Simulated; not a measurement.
# Electroresistance of ZrC/ZnO/HfC, part 2 of 6

Wanted: the change of resistance of ZrC/ZnO/HfC with the barrier's polarity. The lower electrode is ZrC rock salt(111), the upper one HfC rock salt(111); the barrier is ZnO wurtzite(0001) (whole bilayers). In the first transport cell, after relaxation, the nearest pair of electrode and barrier is C–O at 1.40 Å, along the normal, at the lower face and C–Zn at 2.01 Å, along the normal, at the upper one. All share a net of side 3.31 Å, which strains the lower electrode by -0.6 %, the upper one by +0.7 % and the barrier by +0.6 %, against typed lattice constants near PBE's. The first steps treat the bulk electrodes alone.

PBE DFT, plane waves, PAW files (the session's first sound run).

So far: Starting point; The strained electrode, electrode ZrC rock salt(111); Layer spacing of the electrode, electrode HfC rock salt(111).

### 4. Relaxation, polarity O face on the lower electrode

System of this step: ZrC/ZnO/HfC. The cell holds 16 atoms: 2 Zr, 4 C, 4 O, 4 Zn and 2 Hf. Its edges and angles: a = 3.310 Å, b = 3.310 Å, c = 36.154 Å, α = 90.0°, β = 90.0°, γ = 120.0°. Vacuum lies along c.

Tunnelling depends exponentially on distance, so the interfaces are relaxed first. A short slab in vacuum serves: only the barrier and the layers next to it are taken over, and later cells can add or drop layers in the barrier's middle. The dipole correction removes the field that unlike faces would set up across the vacuum.

The input, input.yaml:

```yaml
crystal:
  lattice:
    - [3.31, 0.0, 0.0]
    - [-1.655, 2.8665440865, 0.0]
    - [0.0, 0.0, 36.1541923208]
  atoms:
    - { symbol: Zr, position: [0.33333333, 0.66666667, 0.2212744771] }
    - { symbol: C, position: [0.66666667, 0.33333333, 0.2590435552] }
    - { symbol: Zr, position: [0.0, 0.0, 0.2968126333] }
    - { symbol: C, position: [0.33333333, 0.66666667, 0.3345817114] }
    - { symbol: O, position: [0.33333333, 0.66666667, 0.3752408966] }
    - { symbol: Zn, position: [0.66666667, 0.33333333, 0.3927573608] }
    - { symbol: O, position: [0.66666667, 0.33333333, 0.4482261642] }
    - { symbol: Zn, position: [0.33333333, 0.66666667, 0.4657426285] }
    - { symbol: O, position: [0.33333333, 0.66666667, 0.5212114319] }
    - { symbol: Zn, position: [0.66666667, 0.33333333, 0.5387278962] }
    - { symbol: O, position: [0.66666667, 0.33333333, 0.5941966996] }
    - { symbol: Zn, position: [0.33333333, 0.66666667, 0.6117131638] }
    - { symbol: C, position: [0.33333333, 0.66666667, 0.6678615624] }
    - { symbol: Hf, position: [0.66666667, 0.33333333, 0.7048162159] }
    - { symbol: C, position: [0.0, 0.0, 0.7417708694] }
    - { symbol: Hf, position: [0.33333333, 0.66666667, 0.7787255229] }
kpoints:
  mp_grid: { grid: [8, 8, 1] }
scf:
  occupations: { method: fermi_dirac, width: 0.1 }
  max_iter: 150
hamiltonian:
  xc: pbe
efield:
  axis: 3
  dipole_correction: true
relax:
  f_tol: 0.04
  max_steps: 90
output:
  forces: true
```

Command:

```bash
$ dft run input.yaml --threads 4 --pin off --max-ram 18432MiB --backend cpu --events-out ev --progress --plain --runs-dir out
```

Numbers of over 12 decimals in the logs are rounded to 6 here.

What it wrote:

```text
[...]
Crystal: 16 atoms, lattice volume = 343.040 Å³
Basis set: ecut = 420 eV, 6829 PW (Γ), exchange–correlation on 48×48×486 points (8 copies of the dense FFT grid, shifted against one another)
Bands: 99, of which v1, the nominal top of the filled ones, is band 82 counted from 1 (81 counted from 0)
Symmetry: 6 space group operations
[...]
k-points: 10 of 64 (time reversal used)
[...]
SCF iter   1: F=—  HF=-56359.077280 eV  |F-HF|=—  |Δ(HF+E_count)|=         —  Δρ=2.33e-2  dr2=2.29e2  ethr=1.77e-3  p=-0.051 e·Å  D=-2.67e-2 V/Å  ΔV_dip=0.97 eV  dr2_dipole=2.95e2  V_vac-E_F(+/−)=5.12/4.14 eV  ⟨swp⟩=7.1  Hψ=4013  notcnv=0  defer=19
efield: sawtooth ramp at fractional position 0.9500 (placed from the atoms, in the widest stretch of the axis that holds none; the zero of the levels goes with the place), width 0.1000; the density the first Hamiltonian is built on has a dipole p = -0.051 e·Å; the dipole correction subtracts the counter field D = -2.67e-2 V/Å, which shifts the + side's vacuum level by +0.97 eV against the − side's; the planar-averaged density in the ramp window peaks in size at 1.8e-4 e/Å³
[...]
SCF iter   2: F=—  HF=-56358.418217 eV  |F-HF|=—  |Δ(HF+E_count)|=   6.59e-1  Δρ=1.50e-2  dr2=6.32e1  ethr=1.77e-3  p=-0.002 e·Å  D=-9.04e-4 V/Å  ΔV_dip=0.03 eV  dr2_dipole=7.43e1  V_vac-E_F(+/−)=4.43/4.40 eV  ⟨swp⟩=2.7  Hψ=1286  notcnv=0  defer=33
[...]
SCF iter   9: F=-56358.168820 eV  HF=-56358.168841 eV  |F-HF|=2.12e-5  |Δ(HF+E_count)|=   2.76e-6  Δρ=3.98e-5  dr2=1.80e-5  ethr=2.44e-8  p=-0.013 e·Å  D=-6.99e-3 V/Å  ΔV_dip=0.25 eV  dr2_dipole=4.37e-6  V_vac-E_F(+/−)=4.47/4.21 eV  ⟨swp⟩=4.2  Hψ=4013  notcnv=0
WARN: efield: at this solve's end the planar-averaged density reaches 2.10e-5 e/Å³ inside the ramp window [0.9223, 0.0777] (bound 1e-5 e/Å³); by the running means of the window's planes the mean density over a ramp is at most 1.99e-5 e/Å³, which is held to the bound (the quickstart, § The vacuum guard, A window that rings); the window's nearer edge stands 5.19 Å from this solve's nearest atom along the axis. Its work [...]
SCF 1 converged in 9 iterations: F = -56358.168820 eV  dr2 = 1.80e-5
[...]
relax step   1: F+E_penalty+E_count = -56358.16881960 eV  Δ(F+E_penalty+E_count) = +0.000e0 eV  max|allowed force component| = 2.009e0 eV/Å  Δτ_max = 0.0000 Å  (9 SCF iters, dr2 threshold 4.00e-5 eV, accepted)
[...]
SCF iter   1: F=—  HF=-56359.400886 eV  |F-HF|=—  |Δ(HF+E_count)|=         —  Δρ=2.37e-2  dr2=1.82e1  ethr=3.10e-3  p=-0.013 e·Å  D=-6.99e-3 V/Å  ΔV_dip=0.25 eV  dr2_dipole=4.52e0  V_vac-E_F(+/−)=4.47/4.22 eV  ⟨swp⟩=4.2  Hψ=2568  notcnv=0  defer=10
efield: sawtooth ramp at fractional position 0.9500 (handed on by an earlier solve), width 0.1000; the density the first Hamiltonian is built on has a dipole p = -0.013 e·Å; the dipole correction subtracts the counter field D = -6.99e-3 V/Å, which shifts the + side's vacuum level by +0.25 eV against the − side's; the planar-averaged density in the ramp window peaks in size at 2.6e-5 e/Å³
[...]
SCF iter   2: F=—  HF=-56360.139732 eV  |F-HF|=—  |Δ(HF+E_count)|=   7.39e-1  Δρ=3.89e-2  dr2=1.36e2  ethr=3.10e-3  p=-0.017 e·Å  D=-9.18e-3 V/Å  ΔV_dip=0.33 eV  dr2_dipole=6.98e1  V_vac-E_F(+/−)=4.14/3.81 eV  ⟨swp⟩=3.0  Hψ=1741  notcnv=0  defer=35  recentre
[...]
SCF iter   9: F=-56358.770727 eV  HF=-56358.770779 eV  |F-HF|=5.20e-5  |Δ(HF+E_count)|=   1.94e-5  Δρ=7.53e-5  dr2=4.78e-5  ethr=6.10e-8  p=-0.011 e·Å  D=-5.98e-3 V/Å  ΔV_dip=0.22 eV  dr2_dipole=1.83e-5  V_vac-E_F(+/−)=4.45/4.23 eV  ⟨swp⟩=4.0  Hψ=4299  notcnv=0
[...]
SCF 2 converged in 9 iterations: F = -56358.770727 eV  dr2 = 4.78e-5
relax step   2: F+E_penalty+E_count = -56358.77072714 eV  Δ(F+E_penalty+E_count) = -6.019e-1 eV  max|allowed force component| = 1.917e0 eV/Å  Δτ_max = 0.1947 Å  (9 SCF iters, dr2 threshold 1.00e-4 eV, accepted)
[...]
SCF iter  11: F=-56359.122102 eV  HF=-56359.122111 eV  |F-HF|=9.03e-6  |Δ(HF+E_count)|=   1.37e-6  Δρ=1.82e-5  dr2=8.36e-6  ethr=6.10e-8  p=-0.006 e·Å  D=-3.41e-3 V/Å  ΔV_dip=0.12 eV  dr2_dipole=1.48e-6  V_vac-E_F(+/−)=4.36/4.24 eV  ⟨swp⟩=3.0  Hψ=3360  notcnv=0
[...]
SCF 3 converged in 11 iterations: F = -56359.122102 eV  dr2 = 8.36e-6
[...]
relax step   3: F+E_penalty+E_count = -56359.12210215 eV  Δ(F+E_penalty+E_count) = -3.514e-1 eV  max|allowed force component| = 6.371e-1 eV/Å  Δτ_max = 0.1951 Å  (11 SCF iters, dr2 threshold 1.00e-4 eV, accepted)
[...]
relax step   4: F+E_penalty+E_count = -56359.09793910 eV  Δ(F+E_penalty+E_count) = +2.416e-2 eV  max|allowed force component| = 1.133e0 eV/Å  Δτ_max = 0.1937 Å  (8 SCF iters, dr2 threshold 4.48e-5 eV, rejected (line search))
[...]
relax step   5: F+E_penalty+E_count = -56359.20324517 eV  Δ(F+E_penalty+E_count) = -8.114e-2 eV  max|allowed force component| = 3.304e-1 eV/Å  Δτ_max = 0.0968 Å  (13 SCF iters, accepted)
[...]
relax step   6: F+E_penalty+E_count = -56359.21007715 eV  Δ(F+E_penalty+E_count) = -6.832e-3 eV  max|allowed force component| = 2.883e-1 eV/Å  Δτ_max = 0.0215 Å  (6 SCF iters, dr2 threshold 1.21e-5 eV, accepted)
[...]
relax step   7: F+E_penalty+E_count = -56359.21610294 eV  Δ(F+E_penalty+E_count) = -6.026e-3 eV  max|allowed force component| = 8.096e-2 eV/Å  Δτ_max = 0.0310 Å  (7 SCF iters, dr2 threshold 2.24e-5 eV, accepted)
[...]
relax step   8: F+E_penalty+E_count = -56359.21731745 eV  Δ(F+E_penalty+E_count) = -1.215e-3 eV  max|allowed force component| = 4.339e-2 eV/Å  Δτ_max = 0.0235 Å  (10 SCF iters, accepted)
SCF iter   1: F=—  HF=-56359.217779 eV  |F-HF|=—  |Δ(HF+E_count)|=         —  Δρ=6.39e-4  dr2=1.75e-2  ethr=1.67e-4  p=-0.004 e·Å  D=-1.99e-3 V/Å  ΔV_dip=0.07 eV  dr2_dipole=2.10e-3  V_vac-E_F(+/−)=4.38/4.31 eV  ⟨swp⟩=1.3  Hψ=1226  notcnv=0  defer=42
[...]
SCF iter   8: F=-56359.217509 eV  HF=-56359.217509 eV  |F-HF|=4.23e-8  |Δ(HF+E_count)|=   8.22e-9  Δρ=2.44e-6  dr2=3.75e-8  ethr=6.10e-11  p=-0.004 e·Å  D=-2.08e-3 V/Å  ΔV_dip=0.08 eV  dr2_dipole=1.60e-8  V_vac-E_F(+/−)=4.38/4.30 eV  ⟨swp⟩=4.4  Hψ=3415  notcnv=0
[...]
SCF 9 converged in 8 iterations: F = -56359.217509 eV  dr2 = 3.75e-8
relax step   9: F+E_penalty+E_count = -56359.21750944 eV  Δ(F+E_penalty+E_count) = -1.920e-4 eV  max|allowed force component| = 5.000e-3 eV/Å  Δτ_max = 0.0042 Å  (8 SCF iters, accepted)
SCF converged after 8 iterations
Free energy (F): -56359.217509 eV
[...]
Internal energy: -56358.917246 eV  (E = F + TS)
E sigma→0 (E₀):  -56359.067378 eV
Entropy (-TS):   -0.300263 eV (-18.766 meV/atom)
Fermi energy:    6.002982 eV
Dipole field:    D = -0.001955 V/Å  (p = -0.003706 e·Å, saw-weighted, corrected)
Work function:   Φ+ = 4.3735 eV   Φ− = 4.3029 eV
Levels:          The Fermi level and band energies are counted from a zero that moves with the ramp; work functions are not
Vacuum region:   at the solve's end the planar-averaged density reaches 2.38e-5 e/Å³ inside the ramp window [0.9223, 0.0777] (bound 1e-5 e/Å³); by the running means of the window's planes the mean density over a ramp is at most 2.14e-5 e/Å³, which is held to the bound (the quickstart, § The vacuum guard, A window that rings)
[...]
--- Forces (eV/Å), atoms counted from 1 ---
  atom   1  Zr     0.00000000    -0.00000000    -0.00014050
  atom   2  C      0.00000000     0.00000000     0.00112235
  atom   3  Zr     0.00000000    -0.00000000    -0.00010851
  atom   4  C      0.00000000    -0.00000000     0.00053262
  atom   5  O      0.00000000    -0.00000000    -0.00039681
  atom   6  Zn     0.00000000     0.00000000    -0.00147542
  atom   7  O      0.00000000    -0.00000000    -0.00124169
  atom   8  Zn     0.00000000    -0.00000000    -0.00090411
  atom   9  O      0.00000000     0.00000000     0.00177472
  atom  10  Zn    -0.00000000     0.00000000     0.00190183
  atom  11  O     -0.00000000    -0.00000000    -0.00499438
  atom  12  Zn     0.00000000    -0.00000000     0.00237206
  atom  13  C      0.00000000    -0.00000000     0.00210486
  atom  14  Hf    -0.00000000     0.00000000    -0.00247113
  atom  15  C      0.00000000    -0.00000000     0.00134068
  atom  16  Hf     0.00000000     0.00000000     0.00066944
  max |Σ_I F_I| component: 8.60e-5 eV/Å
--- Relaxed structure (9 steps of the walk, 8 accepted, 0 SCFs on fresh bases) ---
  F+E_penalty+E_count = -56359.21750944 eV   max|allowed force component| = 5.000e-3 eV/Å
  atoms:
    - { symbol: Zr, position: [0.333333, 0.666667, 0.221620] }
    - { symbol: C, position: [0.666667, 0.333333, 0.255250] }
    - { symbol: Zr, position: [-2.9358871125842714e-17, -2.8333816791520785e-17, 0.292364] }
    - { symbol: C, position: [0.333333, 0.666667, 0.333057] }
    - { symbol: O, position: [0.333333, 0.666667, 0.371880] }
    - { symbol: Zn, position: [0.666667, 0.333333, 0.394605] }
    - { symbol: O, position: [0.666667, 0.333333, 0.447768] }
    - { symbol: Zn, position: [0.333333, 0.666667, 0.468606] }
    - { symbol: O, position: [0.333333, 0.666667, 0.522104] }
    - { symbol: Zn, position: [0.666667, 0.333333, 0.542298] }
    - { symbol: O, position: [0.666667, 0.333333, 0.595889] }
    - { symbol: Zn, position: [0.333333, 0.666667, 0.617190] }
    - { symbol: C, position: [0.333333, 0.666667, 0.672811] }
    - { symbol: Hf, position: [0.666667, 0.333333, 0.698132] }
    - { symbol: C, position: [-1.744253691912284e-17, -2.833381679152077e-17, 0.745832] }
    - { symbol: Hf, position: [0.333333, 0.666667, 0.773295] }
```

The job ended after 66 s (4 threads of Arm Neoverse V2, shared host; peak memory 1.2 GiB).

Relaxation path:

```tsv
step	energy less that of the first step (eV)	largest force component (eV/Å)
1	0.0000	2.0086
2	-0.6019	1.9168
3	-0.9533	0.6371
4	-0.9291	1.1333
5	-1.0344	0.3304
6	-1.0413	0.2883
7	-1.0473	0.0810
8	-1.0485	0.0434
9	-1.0487	0.0050
```

Relaxation step 4 was tried and not accepted.

The run keeps the 6 symmetry operations that it works with, so distortions that break them were not tested.

The atoms that moved most (Å):

```tsv
atom	dx	dy	dz	length
Hf14	0.000	0.000	-0.242	0.242
Zn12	0.000	0.000	0.198	0.198
Hf16	0.000	0.000	-0.196	0.196
C13	0.000	0.000	0.179	0.179
Zr3	0.000	0.000	-0.161	0.161
C15	0.000	0.000	0.147	0.147
C2	0.000	0.000	-0.137	0.137
Zn10	0.000	0.000	0.129	0.129
```

This step gave:

| Property | Result |
| --- | --- |
| free energy | -56359.2175 eV |
| Fermi energy | 6.003 eV |

The largest force component on a free atom ends at 0.0050 eV/Å. At one or more of this run's solves the program warned of density in the dipole ramp over its bound, where dipole, forces and levels can be off.

(Part 2 of 6 ends here.)

[Logs are printed without paths, hosts, clocks, repeated set-up lines and the standing remarks that a program may print on its own settings, such as how far it seeks lower states.]

[Hosts, paths, dates, database ids (printed as entryN), source tags and the programs' standing remarks are cut or masked in the printed files.]
